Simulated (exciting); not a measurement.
# PtS (F-43m) in exciting: single point with PBEsol

Aim: the single point of PtS with PBEsol.

All numbers are computed with exciting sodium; they aren't measurements. Logs are shortened: lines on timing, memory, paths and dates and some standing lists are left out, and cuts for length are marked.

## Step 1: Starting point

It takes space group F-43m (No. 216, cubic). Conventional cell: a = 5.791 Å, b = 5.791 Å, c = 5.791 Å, α = 90.00°, β = 90.00°, γ = 90.00°. Pt (site symmetry -43m) has 4 S at 2.51 Å as nearest neighbours. S (site symmetry -43m) is surrounded by 4 Pt at 2.51 Å.

The cell comes from a database or a generator and needn't be the stable form of this composition.

## Step 2: Single point, PBEsol

The input, input.xml:

```xml
<input>
  <title>PtS</title>
  <structure speciespath="./" tshift="false">
    <crystal scale="1">
      <basevect>0.000000000000 5.471528762660 5.471528762660</basevect>
      <basevect>5.471528762660 0.000000000000 5.471528762660</basevect>
      <basevect>5.471528762660 5.471528762660 0.000000000000</basevect>
    </crystal>
    <species speciesfile="Pt.xml" rmt="2.3">
      <atom coord="0.000000000000 0.000000000000 0.000000000000"/>
    </species>
    <species speciesfile="S.xml" rmt="1.9">
      <atom coord="0.250000000000 0.250000000000 0.250000000000"/>
    </species>
  </structure>
  <groundstate do="fromscratch" ngridk="5 5 5" rgkmax="6.5" gmaxvr="14" lmaxapw="10" lmaxmat="10" lmaxvr="8" xctype="GGA_PBE_SOL" stype="Gaussian" swidth="0.00036749" nempty="14" ValenceRelativity="iora*" epsengy="1e-05" epspot="1e-05" maxscl="60" tforce="true" outputlevel="low"/>
</input>
```

Potentials or basis: all-electron LAPW+lo, shipped species files, valence relativity iora*.

The run is started by

```bash
$ OMP_NUM_THREADS=1 exciting_smp
```

INFO.OUT:

```text
================================================================================
EXCITING SODIUM started
[... 10 lines left out ...]

 Lattice vectors (cartesian) :
      0.0000000000      5.4715287627      5.4715287627
      5.4715287627      0.0000000000      5.4715287627
      5.4715287627      5.4715287627      0.0000000000

 Reciprocal lattice vectors (cartesian) :
     -0.5741709109      0.5741709109      0.5741709109
      0.5741709109     -0.5741709109      0.5741709109
      0.5741709109      0.5741709109     -0.5741709109

 Unit cell volume                           :     327.6091744393
 Brillouin zone volume                      :       0.7571528296

 Species :    1 (Pt)
     parameters loaded from                 :    Pt.xml
     name                                   :    platinum

     atomic positions (lattice) :
       1 :   0.00000000  0.00000000  0.00000000

 Species :    2 (S)
     parameters loaded from                 :    S.xml
     name                                   :    sulphur

     atomic positions (lattice) :
       1 :   0.25000000  0.25000000  0.25000000

 Total number of atoms per unit cell        :       2

 Spin treatment                             :    spin-unpolarised

 Number of Bravais lattice symmetries       :      48
 Number of crystal symmetries               :      24

 k-point grid                               :       5    5    5
 Total number of k-points                   :      14
 k-point set is reduced with crystal symmetries

 R^MT_min * |G+k|_max (rgkmax)              :       6.50000000

 G-vector grid sizes                        :      36    36    36
 Total number of G-vectors                  :   15089

 Total nuclear charge                       :     -94.00000000
 Total electronic charge                    :      94.00000000

 Number of empty states                     :      14
 Total number of valence states             :      33

 Exchange-correlation type                  :      22
     PBEsol, Phys. Rev. Lett. 100, 136406 (2008)
     Generalised gradient approximation (GGA)

 Smearing scheme                            :    Gaussian
 Smearing width                             :       0.00036749

++++++++++++++++++++++++++++++++++++++++++++++++++++++++++++++++++++++++++++++++
+ Ending initialization                                                        +
++++++++++++++++++++++++++++++++++++++++++++++++++++++++++++++++++++++++++++++++

********************************************************************************
* Groundstate module started                                                   *
********************************************************************************
 Output level for this task is set to low

++++++++++++++++++++++++++++++++++++++++++++++++++++++++++++++++++++++++++++++++
[... 5 lines left out ...]
+ SCF iteration number :    1                                                  +
++++++++++++++++++++++++++++++++++++++++++++++++++++++++++++++++++++++++++++++++
 Total energy                               :    -18815.96142166
 _______________________________________________________________
 Fermi energy                               :         0.19603385
 DOS at Fermi energy (states/Ha/cell)       :       594.22429852
 Electron charge: Core leakage              :         0.00270502

++++++++++++++++++++++++++++++++++++++++++++++++++++++++++++++++++++++++++++++++
+ SCF iteration number :    2                                                  +
++++++++++++++++++++++++++++++++++++++++++++++++++++++++++++++++++++++++++++++++
 Total energy                               :    -18839.76478980
 _______________________________________________________________
 Fermi energy                               :         0.17479068
 DOS at Fermi energy (states/Ha/cell)       :       589.53658623
 Electron charge: Core leakage              :         0.00260606

 RMS change in effective potential (target) :  0.848784E-01  ( 0.100000E-04)
 Absolute change in total energy   (target) :   23.8034      ( 0.100000E-04)
 Charge distance                   (target) :  0.851880E-02  ( 0.100000E-04)
 Abs. change in max-nonIBS-force   (target) :   0.00000      ( 0.500000E-04)

++++++++++++++++++++++++++++++++++++++++++++++++++++++++++++++++++++++++++++++++
+ SCF iteration number :    3                                                  +
++++++++++++++++++++++++++++++++++++++++++++++++++++++++++++++++++++++++++++++++
 Total energy                               :    -18839.41032330
 _______________________________________________________________
 Fermi energy                               :         0.17140310
 DOS at Fermi energy (states/Ha/cell)       :       589.53658611
 Electron charge: Core leakage              :         0.00260080

 RMS change in effective potential (target) :  0.626271E-01  ( 0.100000E-04)
 Absolute change in total energy   (target) :  0.354466      ( 0.100000E-04)
 Charge distance                   (target) :  0.369568E-03  ( 0.100000E-04)
 Abs. change in max-nonIBS-force   (target) :   0.00000      ( 0.500000E-04)

++++++++++++++++++++++++++++++++++++++++++++++++++++++++++++++++++++++++++++++++
+ SCF iteration number :    4                                                  +
++++++++++++++++++++++++++++++++++++++++++++++++++++++++++++++++++++++++++++++++
 Total energy                               :    -18838.33359299
 _______________________________________________________________
 Fermi energy                               :         0.15970068
 DOS at Fermi energy (states/Ha/cell)       :       589.53658625
 Electron charge: Core leakage              :         0.00258477
[... 211 lines left out ...]
 RMS change in effective potential (target) :  0.136762E-07  ( 0.100000E-04)
 Absolute change in total energy   (target) :  0.353878E-04  ( 0.100000E-04)
 Charge distance                   (target) :  0.228677E-07  ( 0.100000E-04)
 Abs. change in max-nonIBS-force   (target) :   0.00000      ( 0.500000E-04)

++++++++++++++++++++++++++++++++++++++++++++++++++++++++++++++++++++++++++++++++
+ SCF iteration number :   20                                                  +
++++++++++++++++++++++++++++++++++++++++++++++++++++++++++++++++++++++++++++++++
 Total energy                               :    -18840.10268293
 _______________________________________________________________
 Fermi energy                               :         0.15893405
 DOS at Fermi energy (states/Ha/cell)       :       589.53658624
 Electron charge: Core leakage              :         0.00257964

 RMS change in effective potential (target) :  0.415320E-08  ( 0.100000E-04)
 Absolute change in total energy   (target) :  0.284248E-05  ( 0.100000E-04)
 Charge distance                   (target) :  0.737125E-09  ( 0.100000E-04)
 Abs. change in max-nonIBS-force   (target) :   0.00000      ( 0.500000E-04)

++++++++++++++++++++++++++++++++++++++++++++++++++++++++++++++++++++++++++++++++
+ SCF iteration number :   21                                                  +
++++++++++++++++++++++++++++++++++++++++++++++++++++++++++++++++++++++++++++++++
 Total energy                               :    -18840.10268278
 _______________________________________________________________
 Fermi energy                               :         0.15893405
 DOS at Fermi energy (states/Ha/cell)       :       589.53658624
 Electron charge: Core leakage              :         0.00257964

 RMS change in effective potential (target) :  0.336175E-08  ( 0.100000E-04)
 Absolute change in total energy   (target) :  0.154192E-06  ( 0.100000E-04)
 Charge distance                   (target) :  0.276166E-09  ( 0.100000E-04)
 Abs. change in max-nonIBS-force   (target) :   0.00000      ( 0.500000E-04)

++++++++++++++++++++++++++++++++++++++++++++++++++++++++++++++++++++++++++++++++
| Convergency criteria checked for the last 2 iterations                       +
| Convergence targets achieved. Performing final SCF iteration                 +
++++++++++++++++++++++++++++++++++++++++++++++++++++++++++++++++++++++++++++++++
 Total energy                               :    -18840.10268137
 _______________________________________________________________
 Fermi energy                               :         0.15893405
 DOS at Fermi energy (states/Ha/cell)       :       589.53658624
 Electron charge: Core leakage              :         0.00257964

++++++++++++++++++++++++++++++++++++++++++++++++++++++++++++++++++++++++++++++++
+ Self-consistent loop stopped                                                 +
++++++++++++++++++++++++++++++++++++++++++++++++++++++++++++++++++++++++++++++++
 STATE.OUT is written

--------------------------------------------------------------------------------
- Writing atomic positions and forces                                          -
--------------------------------------------------------------------------------

 Atomic positions (lattice) :
 atom     1  Pt  :     0.00000000    0.00000000    0.00000000
 atom     2   S  :     0.25000000    0.25000000    0.25000000

 Total atomic forces including IBS (cartesian) :
 atom     1  Pt  :     0.00000000    0.00000000   -0.00000000
 atom     2   S  :    -0.00000000   -0.00000000    0.00000000

 Atomic force components including IBS (cartesian) :
 atom     1  Pt  :     0.00000000    0.00000000    0.00000000   HF force
                 :    -0.00000000   -0.00000000    0.00000000   core correction
                 :     0.00000000   -0.00000000   -0.00000000   IBS correction
 atom     2   S  :     0.00000000   -0.00000000   -0.00000000   HF force
                 :     0.00000000    0.00000000   -0.00000000   core correction
                 :    -0.00000000    0.00000000    0.00000000   IBS correction

********************************************************************************
* Groundstate module stopped                                                   *
********************************************************************************

================================================================================
| EXCITING SODIUM stopped                                                      =
================================================================================
```

Wall time 47 s (1 thread of Arm Neoverse V2, shared host); peak memory 0.14 GiB.

Results:

- Free energy: -512665.3121 eV
- Band gap on the k mesh: none (metal or under the smearing width)

Caveat: the k mesh is coarse (spacing up to 0.38 Å⁻¹), so the values aren't converged; rgkmax is low for these elements, so energy differences scatter by about 1 meV per atom; the log's total energy holds no entropy term; the free energy is that total less TS from the occupations. The run has no spin-orbit coupling, so splittings on Pt are missing.
